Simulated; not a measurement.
## Structure search: one Sc2SiI2 candidate

Computed with DFT PBE, scalar-relativistic, plane waves, PAW. Cutoff 420 eV, Gaussian smearing, Γ-centred meshes. Cell and atoms relax first on a coarse mesh and then on a finer one. In between, the cell is made exact in the group found at 0.06 Å. In metals the finer mesh still leaves noise of several meV/atom or more. The steps can't lower the symmetry of their start. No spin polarisation in the relaxation; trial moments died out in a coarse test.

A trial structure of Sc2SiI2 was built thus: random cell by space group and Wyckoff sites (P3m1, No. 156). Its size is a rough estimate.

```
CELL_PARAMETERS angstrom
4.09953 0.00000 0.00000
-2.04976 3.55029 0.00000
0.00000 0.00000 9.71678
ATOMIC_POSITIONS crystal
Sc 0.66667 0.33333 0.20481
Sc 0.66667 0.33333 0.66319
Si 0.33333 0.66667 0.76464
I 0.33333 0.66667 0.97500
I 0.33333 0.66667 0.34665
```

Energies over the elements count from the elements' standard structures at the same level, with no fitted energy shifts.

Problem. Where does the relaxation end?

Solution. The symmetry stays P3m1 (No. 156). The volume per atom grows by 1.9 %, from 28.3 to 28.8 Å³. The shortest distance goes from 2.04 Å (Si–I) to 2.62 Å (Sc–Si). The energy falls by about 0.65 eV/atom (the start's value is from the coarse mesh). Conventional cell: a = 4.114 Å, c = 9.833 Å. Around Sc on its first site lie 6 I at 3.00–3.03 Å; Sc on its second site has 3 Si at 2.62 Å and 3 I at 3.22 Å; Si has 3 Sc at 2.62 Å, 1 I at 2.83 Å and 1 I at 3.28 Å; around I on its first site lie 1 Si at 2.83 Å and 3 Sc at 3.00 Å; I on its second site has 3 Sc at 3.03 Å, 3 Sc at 3.22 Å and 1 Si at 3.28 Å.

```cif
data_structure
_symmetry_space_group_name_H-M 'P 1'
_symmetry_Int_Tables_number 1
_cell_length_a 4.1138
_cell_length_b 4.1138
_cell_length_c 9.8330
_cell_angle_alpha 90.000
_cell_angle_beta 90.000
_cell_angle_gamma 120.000
_cell_volume 144.11
loop_
_atom_site_label
_atom_site_type_symbol
_atom_site_fract_x
_atom_site_fract_y
_atom_site_fract_z
_atom_site_occupancy
Sc1 Sc 0.66667 0.33333 0.20227 1
Sc2 Sc 0.66667 0.33333 0.61548 1
Si1 Si 0.33333 0.66667 0.72744 1
I1 I 0.33333 0.66667 0.01534 1
I2 I 0.33333 0.66667 0.39376 1
```

Problem. How does it come out in energy, and is it a metal?

Solution. The formation energy is −0.25 eV/atom and the gap on the 12×12×4 mesh of the 5-atom cell is 0 eV (a metal).

A negative formation energy is needed for stability but isn't enough: competing phases decide.

The last run used Gaussian smearing of 0.10 eV. Spin–orbit coupling, which can matter for I, is left out. The reference form of I is held partly by dispersion forces, which this level lacks. Symmetry constrained the relaxation, so the result can be a saddle point.

Wall times with 5 atoms in the input, where recorded: PBE single point (2 runs), 13 to 47 s each; PBE cell relaxation (2 runs), 1.7 to 4.2 min each. They ran on one thread of Intel Xeon at 2.5 GHz (Skylake/Cascade Lake). Launch command: `dft run input.yaml --threads 1 --pin off --max-ram 2560MiB --backend cpu --events-out ev --progress --plain --runs-dir out`. The times give a sense of scale, and aren't a controlled comparison. The hosts were shared with other jobs. The program was a development build.
